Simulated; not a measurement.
**2H-MoS2 bilayer (2H stacking) in a perpendicular field**

What dipole does a perpendicular field induce in the 2H-MoS2 bilayer (2H stacking), and does the gap follow? A positive field points along +c.

Method: plane-wave DFT, PBE-D3(BJ), built-in PAW (set soft_1); PAW set soft_1, in the first sound run; inputs show where later runs differ.

This is a report of a sequence of runs, with most program output left out.

## (1) Set-up

The cell holds 6 atoms: 4 S and 2 Mo. Its edges and angles: a = 3.180 Å, b = 3.180 Å, c = 50.025 Å, α = 90.0°, β = 90.0°, γ = 120.0°. Regions: layer 1: 2H-MoS2, 3 atoms (2 S and 1 Mo); layer 2: 2H-MoS2, 3 atoms (2 S and 1 Mo). Vacuum lies along c.

## (2) Relaxing the slab

The starting cell is a guess, so the in-plane lattice and the atoms are relaxed first, with the slab cut off from its images along the normal.

input.yaml

```yaml
crystal:
  lattice:
    - [3.18, 0.0, 0.0]
    - [-1.59, 2.753960784, 0.0]
    - [0.0, 0.0, 50.0251954735]
  atoms:
    - { symbol: S, position: [0.3333333333, 0.6666666667, 0.4047960195] }
    - { symbol: Mo, position: [0.0, 0.0, 0.4374055646] }
    - { symbol: S, position: [0.3333333333, 0.6666666667, 0.4700151097] }
    - { symbol: S, position: [0.0, 0.0, 0.5299848903] }
    - { symbol: Mo, position: [0.3333333333, 0.6666666667, 0.5625944354] }
    - { symbol: S, position: [0.0, 0.0, 0.5952039805] }
  periodic: [true, true, false]
kpoints:
  mp_grid: { grid: [12, 12, 1] }
hamiltonian:
  xc: pbe
  dispersion: d3bj
  pseudopotentials: { kind: paw, paw: { folder: soft_1 } }
scf:
  occupations: { method: fermi_dirac, width: 0.05 }
  convergence: { dr2_threshold: 1.0e-09 }
relax:
  f_tol: 0.004
  max_steps: 90
  cell: {}
output:
  write_potential: true
  write_density: true
  volumetric_format: npy
```

Run with:

```sh
$ dft run input.yaml --threads 4 --pin off --max-ram 6144MiB --backend cpu --events-out ev --progress --plain --runs-dir out
```

It took 45 s on 4 threads of Arm Neoverse V1, shared host; peak memory 0.89 GiB.

The steps of the relaxation:

```
step  energy less that of the first step (eV)  largest force component (eV/Å)  volume (Å³)
   1                                   0.0000                          1.2531       438.10
   2                                  -0.1370                          0.8123       436.80
   3                                  -0.1907                          0.2166       429.09
   4                                  -0.2086                          0.0301       430.22
   5                                  -0.2098                          0.0057       430.31
   6                                  -0.2098                          0.0006       430.37
  7*                                  -0.2095                          0.0006       430.37
```

Relaxation steps marked * repeat the geometry before them on a plane-wave basis chosen anew for their cell, so energy and pressure can jump there.

The run keeps the 12 symmetry operations that it works with, so distortions that break them were not tested.

```
cell as run  before  after  change
      a (Å)   3.180  3.152  -0.9 %
      b (Å)   3.180  3.152  -0.9 %
```

The atoms that moved most (Å, along periodic axes as changes of fractional coordinates times the final cell, across vacuum about the mean position):

```
atom     dx     dy      dz  length
  S1  0.000  0.000   0.165   0.165
  S6  0.000  0.000  -0.165   0.165
 Mo2  0.000  0.000   0.101   0.101
 Mo5  0.000  0.000  -0.101   0.101
  S4  0.000  0.000  -0.036   0.036
  S3  0.000  0.000   0.036   0.036
```

The relaxed structure:

```xyz
6
Lattice="3.1518 0.0000 0.0000 -1.5759 2.7296 0.0000 0.0000 0.0000 50.0252" Properties=species:S:1:pos:R:3
S     0.0000    1.8197   20.4151
Mo    0.0000    0.0000   21.9826
S     0.0000    1.8197   23.5487
S     0.0000    0.0000   26.4765
Mo    0.0000    1.8197   28.0426
S     0.0000    0.0000   29.6101
```

The lattice constant a goes from 3.180 to 3.152 Å.

## (3) Single point, field 0

A sawtooth potential applies the field, turning back in the middle of the vacuum. With the dipole correction the typed value is the field outside the slab. The induced dipole is small, so the SCF threshold is tight.

The cell differs from the one that the last finished run ended in (c 50.025 → 27.195 Å).

input.yaml

```yaml
crystal:
  lattice:
    - [3.1518275025, 0.0, 0.0]
    - [-1.5759137513, 2.7295626855, 0.0]
    - [0.0, 0.0, 27.1950775862]
  atoms:
    - { symbol: S, position: [0.3333333333, 0.6666666667, 0.3309422439] }
    - { symbol: Mo, position: [0.0, 0.0, 0.3885842436] }
    - { symbol: S, position: [0.3333333333, 0.6666666667, 0.4461701253] }
    - { symbol: S, position: [0.0, 0.0, 0.5538298747] }
    - { symbol: Mo, position: [0.3333333333, 0.6666666667, 0.6114157564] }
    - { symbol: S, position: [0.0, 0.0, 0.6690577561] }
kpoints:
  mp_grid: { grid: [18, 18, 1] }
  band_path:
    path: [[0, 0, 0], [0.5, 0, 0], [0.33333333, 0.33333333, 0], [0, 0, 0]]
    npoints: 16
hamiltonian:
  xc: pbe
  dispersion: d3bj
  pseudopotentials: { kind: paw, paw: { folder: soft_1 } }
scf:
  occupations: { method: fermi_dirac, width: 0.02585 }
  convergence: { dr2_threshold: 1.0e-10 }
efield:
  axis: 3
  dipole_correction: true
  ramp_position: 0.97
  ramp_width: 0.06
  amplitude: 0
output:
  dos: { projected: true, e_range: [-6, 5] }
  bader: true
  write_potential: true
  write_density: true
  volumetric_format: npy
  elf: true
```

Wall time 26 s (4 threads); peak memory 0.67 GiB; 99 s of CPU time.

This step gave:

```yaml
gap_on_the_k_mesh: 1.212 eV
dipole_along_the_normal: -2.40e-6 e·Å
gap_along_the_path: 1.212 eV
smallest_direct_gap_along_the_path: 1.743 eV
ionisation_energy_upper_face: 5.425 eV
electron_affinity_upper_face: 4.213 eV
gap_the_smaller_of_path_and_mesh: 1.212 eV
```

Running mean over a fixed 2.7 Å (it still follows the layers) of the planar mean; the ramp of the sawtooth is left out. Table of electron's electrostatic potential energy less the Fermi level by z:

z (Å), electron's electrostatic potential energy less the Fermi level (eV) and a bar from the least value:
```
      3.5        4.8 ##############################
      4.0        4.8 ##############################
      4.5        4.8 ##############################
      5.0        4.8 ##############################
      5.5        4.8 ##############################
      6.0        4.8 ##############################
      6.5        4.7 ##############################
      7.0        4.0 #############################
      7.5        2.0 #########################
      8.0       -0.7 ####################
      8.5       -3.0 ################
      9.0       -6.3 ##########
      9.5      -10.3 ###
     10.0      -12.0 
     10.5      -11.9 
     11.0      -12.0 
     11.5      -11.1 ##
     12.0       -7.5 ########
     12.5       -3.9 ##############
     13.0       -2.0 ##################
     13.5       -1.2 ###################
     14.0       -1.5 ###################
     14.5       -3.0 ################
     15.0       -5.9 ###########
     15.5       -9.9 ####
     16.0      -12.0 
     16.5      -11.9 
     17.0      -12.0 
     17.5      -11.4 #
     18.0       -8.0 #######
     18.5       -4.1 ##############
     19.0       -1.6 ##################
     19.5        1.0 #######################
     20.0        3.4 ###########################
     20.5        4.5 #############################
     21.0        4.8 ##############################
     21.5        4.8 ##############################
     22.0        4.8 ##############################
     22.5        4.8 ##############################
     23.0        4.8 ##############################
     23.5        4.8 ##############################
     24.0        4.8 ##############################
```

The density of states has structure finer than the step of the table below, so its rows give means over 0.2 eV, whole bins alone (the curve runs from -6 to 1.53 eV). Peaks (eV: height): -4.98: 10.1, -4.76: 14.1, -4.18: 26.1, -3.11: 17.0, -2.91: 11.3, 1.20: 11.6, 1.28: 14.2.

Density of states against energy, zero at the Fermi level of the run, which the smearing sets inside the gap; means over each step:

```
energy (eV)  density of states (states/eV a cell)
       -5.8                                  2.28
       -5.6                                  1.60
       -5.4                                  2.36
       -5.2                                  4.48
       -5.0                                  6.94
       -4.8                                  7.34
       -4.6                                  3.96
       -4.4                                  5.27
       -4.2                                  9.95
       -4.0                                  4.97
       -3.8                                  3.30
       -3.6                                  3.30
       -3.4                                  3.44
       -3.2                                  4.86
       -3.0                                  9.23
       -2.8                                  6.71
       -2.6                                  4.56
       -2.4                                  5.06
       -2.2                                  3.50
       -2.0                                  4.59
       -1.8                                  6.66
       -1.6                                  4.81
       -1.4                                  3.54
       -1.2                                  1.42
       -1.0                                 0.393
       -0.8                                 0.314
       -0.6                                 0.162
       -0.4                                     0
       -0.2                                     0
        0.0                                     0
        0.2                                     0
        0.4                                     0
        0.6                                 0.490
        0.8                                  2.93
        1.0                                  4.61
        1.2                                  9.22
        1.4                                  7.60
```

Projected DOS per atom over height of the atomic layer and energy from the Fermi level. Layers: S Mo S S Mo S from below.

Values in states/eV, 22 rows by 6 columns, each cell a mean:
```
0.91 2.86 0.66 0.66 2.86 0.91
0.42 1.80 0.41 0.41 1.80 0.42
0.12 0.51 0.17 0.17 0.51 0.12
0.00 0.00 0.00 0.00 0.00 0.00
0.00 0.00 0.00 0.00 0.00 0.00
0.00 0.00 0.00 0.00 0.00 0.00
0.01 0.06 0.05 0.05 0.06 0.01
0.02 0.19 0.08 0.08 0.19 0.02
0.24 1.06 0.23 0.23 1.06 0.24
0.50 1.79 0.49 0.49 1.79 0.50
0.75 0.87 0.61 0.61 0.87 0.75
0.98 0.40 0.99 0.99 0.40 0.98
1.16 0.69 1.10 1.10 0.69 1.16
1.15 1.07 1.16 1.16 1.07 1.15
0.47 0.75 0.50 0.50 0.75 0.47
0.49 0.67 0.51 0.51 0.67 0.49
1.11 1.32 1.15 1.15 1.32 1.11
0.88 0.82 0.69 0.69 0.82 0.88
1.16 1.04 1.04 1.04 1.04 1.16
0.83 0.75 0.87 0.87 0.75 0.83
0.33 0.28 0.33 0.33 0.28 0.33
0.62 0.54 0.54 0.54 0.54 0.62
```
Columns: height of the atomic layer (Å) from 9 to 18.2 (not evenly spaced); rows upwards: energy from the Fermi level (eV) from -5.96 to 1.51.

The electronic bands at the labelled points (eV, zero at the Fermi level of the run, which the smearing sets inside the gap):

```
  point  band 23  band 24  band 25  band 26  band 27  band 28  band 29  band 30
      Γ    -2.52    -2.36    -1.35    -0.58     1.74     1.74     1.76     1.76
halfway    -2.61    -2.25    -1.88    -1.80     0.94     1.26     1.34     1.39
      M    -2.06    -1.93    -1.78    -1.71     1.26     1.29     1.70     1.86
halfway    -3.15    -2.88    -1.44    -1.34     1.12     1.19     1.96     2.08
      K    -3.23    -3.23    -1.14    -1.04     0.70     0.70     1.63     2.22
halfway    -2.18    -2.09    -1.89    -1.88     0.63     1.05     1.39     1.54
      Γ    -2.52    -2.36    -1.35    -0.58     1.74     1.74     1.76     1.76
```

ELF in the ca plane at fractional y = 0.667, with atoms of S and Mo within 0.2 Å of it. It is the smooth field of the valence electrons, not physical close to the nuclei.

Ten even steps from '0' (0.00) to '9' (0.93), each cell a mean:
```
00000000000000000012332233123321015788753224
00000000000000000012221233112210015788753235
00000000000000012467775222257775102577632223
00000000000000147899788522588799600234335763
00000000000001368996127622672179820012257676
00000000000001368996027622661179820012257566
00000000000000247998678522587799610134336764
00000000000000013578885322368876202567532322
```
Columns run along c (16.0 Å, from fractional 0.07 to 0.65 of the cell), rows up along a (3.2 Å). Atoms in or near the plane, at fractional coordinates: S at (0.33, 0.33), S at (0.45, 0.33), Mo at (0.61, 0.33).

Valence density in the ca plane at fractional y = 0.667, with atoms of S and Mo within 0.2 Å of it. It is the smooth field of the valence electrons, not physical close to the nuclei.

Ten steps, logarithmic in the rise over the least value, from '0' (0.0 e/Å³) to '9' (6.8 e/Å³), each cell a mean:
```
00000000000000000012333455433221112344443333
00000000000000000012233455433221112344443333
00000000000000000123444444444432111234444544
00000000000000001245565433456554211223357875
00000000000000001356455433465565311122479997
00000000000000001356455433465465311122479997
00000000000000001245665433456654211123458886
00000000000000000134444444444442111234445554
```
Columns run along c (16.0 Å, from fractional 0.07 to 0.65 of the cell), rows up along a (3.2 Å). Atoms in or near the plane, at fractional coordinates: S at (0.33, 0.33), S at (0.45, 0.33), Mo at (0.61, 0.33).

Electrostatic potential energy in the ca plane at fractional y = 0.667, with atoms of S and Mo within 0.2 Å of it. With pseudopotentials it is smooth inside the atoms' cores, unlike the true potential.

Ten even steps from '0' (-44 eV) to '9' (7 eV), each cell a mean:
```
99999999999999999999998655789999999877888888
99999999999999999999998655789999999877888888
99999999999999999998888777788889999988887667
99999999999999999974236888863248999999851014
99999999999999999951103888720116999999720001
99999999999999999951203788721215999999720001
99999999999999999973126888852137999999851004
99999999999999999998778777887789999988876567
```
Columns run along c (16.0 Å, from fractional 0.07 to 0.65 of the cell; values clipped at the 3rd and 97th percentile), rows up along a (3.2 Å). Atoms in or near the plane, at fractional coordinates: S at (0.33, 0.33), S at (0.45, 0.33), Mo at (0.61, 0.33).

The gap is 1.21 eV, with the valence edge 5.42 eV and the conduction edge 4.21 eV under the upper vacuum level.

## (4) Atoms held, field 0.03 V/Å

input.yaml, as its differences from that of step 3:

```diff
@@ -29,6 +29,4 @@
   ramp_width: 0.06
-  amplitude: 0
+  amplitude: 0.03
 output:
-  dos: { projected: true, e_range: [-6, 5] }
-  bader: true
   write_potential: true
@@ -36,2 +34 @@
   volumetric_format: npy
-  elf: true
```

It took 16 s on 4 threads; peak memory 0.63 GiB; 62 s of CPU time.

The dipole is 0.0147 e·Å, and the gap 1.211 eV.

## (5) Single point, field -0.03 V/Å

input.yaml, as its differences from that of step 4:

```diff
@@ -29,3 +29,3 @@
   ramp_width: 0.06
-  amplitude: 0.03
+  amplitude: -0.03
 output:
```

The job ended after 15 s (4 threads; peak memory 0.64 GiB).

The dipole is -0.0147 e·Å, and the gap 1.211 eV.

## (6) Atoms held, field 0.15 V/Å

input.yaml, as its differences from that of step 5:

```diff
@@ -27,5 +27,5 @@
   dipole_correction: true
-  ramp_position: 0.97
-  ramp_width: 0.06
-  amplitude: -0.03
+  ramp_position: 0.954
+  ramp_width: 0.0919
+  amplitude: 0.15
 output:
```

Elapsed: 16 s, on 4 threads; peak memory 0.64 GiB; 63 s of CPU time.

The dipole is 0.0736 e·Å, and the gap 1.199 eV.

## (7) Single point, field 0.25 V/Å

input.yaml, as its differences from that of step 6:

```diff
@@ -29,3 +29,3 @@
   ramp_width: 0.0919
-  amplitude: 0.15
+  amplitude: 0.25
 output:
```

Wall time 16 s (4 threads); peak memory 0.63 GiB.

The dipole is 0.123 e·Å, and the gap 1.165 eV.

## (8) Atoms held, field -0.25 V/Å

input.yaml, as its differences from that of step 7:

```diff
@@ -29,4 +29,6 @@
   ramp_width: 0.0919
-  amplitude: 0.25
+  amplitude: -0.25
 output:
+  dos: { projected: true, e_range: [-6, 5] }
+  bader: true
   write_potential: true
@@ -34 +36,2 @@
   volumetric_format: npy
+  elf: true
```

Run time: 25 s. Hardware: 4 threads; peak memory 0.64 GiB.

The dipole is -0.123 e·Å, and the gap 1.165 eV.

## (9) Response, atoms held

This step: plane-wave DFT, PBE-D3(BJ), built-in PAW (set soft_1); response to a field along the normal, atoms held; PAW set soft_1.

The dipoles give the slope, and the difference of two potentials shows where the field is screened.

This step gave:

| Item | Value |
| --- | --- |
| equivalent conductor thickness p/(ε₀AE) | 10.32 Å |
| distance between the outer atoms | 9.195 Å |

The dipole of the cell by applied field:

```
applied field (V/Å)  dipole of the cell (e·Å)
             -0.250                    -0.123
             -0.030                   -0.0147
              0.000                   -2.4e-6
              0.030                    0.0147
              0.150                    0.0736
              0.250                     0.123
```

Local field over the applied field, running mean. From the potentials at -0.03 and 0.03 V/Å; running mean over 2.5 Å. Table of local field over applied field by z:

z (Å), local field over applied field and a bar:
```
        5      0.997 ##############################
        6      0.971 #############################
        7      0.821 ########################
        8      0.493 ##############
        9      0.173 ####
       10      0.051 
       11      0.043 
       12      0.112 ##
       13      0.253 #######
       14      0.269 #######
       15      0.139 ###
       16      0.050 
       17      0.043 
       18      0.132 ###
       19      0.423 ############
       20      0.765 #######################
       21      0.957 #############################
       22      0.995 ##############################
       23      0.999 ##############################
```

Electrons, planar mean, per unit field. Induced electron density against z:

```
z (Å)  induced electron density (e/Å³ per V/Å)
  4.5                                   4.3e-6
  5.0                                   1.4e-5
  5.5                                   4.3e-5
  6.0                                   1.3e-4
  6.5                                   3.7e-4
  7.0                                   1.0e-3
  7.5                                  0.00232
  8.0                                  0.00362
  8.5                                  0.00200
  9.0                                  0.00102
  9.5                                   3.6e-4
 10.0                                  -4.4e-4
 10.5                                   5.3e-5
 11.0                                   2.4e-4
 11.5                                   5.9e-5
 12.0                                  -8.4e-4
 12.5                                 -0.00108
 13.0                                 -0.00208
 13.5                                  -4.7e-4
 14.0                                  0.00171
 14.5                                  0.00165
 15.0                                   8.0e-4
 15.5                                   4.1e-4
 16.0                                  -3.3e-4
 16.5                                  -2.1e-4
 17.0                                   3.0e-4
 17.5                                   2.0e-4
 18.0                                 -0.00107
 18.5                                 -0.00118
 19.0                                 -0.00343
 19.5                                 -0.00297
 20.0                                 -0.00142
 20.5                                  -5.5e-4
 21.0                                  -2.0e-4
 21.5                                  -6.7e-5
 22.0                                  -2.2e-5
 22.5                                  -6.8e-6
 23.0                                  -2.1e-6
```

The smaller of the gaps on the path and on the k-mesh, counted as 0 under 0.03 eV. The gap by applied field:

```
applied field (V/Å)  gap (eV)
             -0.250      1.17
             -0.030      1.21
              0.000      1.21
              0.030      1.21
              0.150      1.20
              0.250      1.17
```

By hand: between -0.03 and 0.03 V/Å the dipole changes by 0.02943 e·Å, a slope of 0.4905 e·Å²/V. A perfect conductor of thickness t has p = ε₀AEt, so t = 180.95 × 0.4905 / 8.603 = 10.32 Å (e/ε₀ = 180.95 V·Å, A in Å²).

The induced dipole is that of a conductor 10.32 Å thick.

[end of part 1 of 2]

[Logs are printed without paths, hosts, clocks, repeated set-up lines and the standing remarks that a program may print on its own settings, such as how far it seeks lower states.]

[Hosts, paths, dates, database ids (printed as entryN), source tags and the programs' standing remarks are cut or masked in the printed files.]

[Maps of the electrostatic potential energy from the program leave out the sawtooth potential of an applied field or a dipole correction, so their vacuum need not be flat; planar profiles and work functions include it.]

[The density of states shown here was stored with 400 of the rows of the run's finer table, so its peaks can read low, often by over a quarter, or be missed, and its means over a window can be off by a tenth or more.]
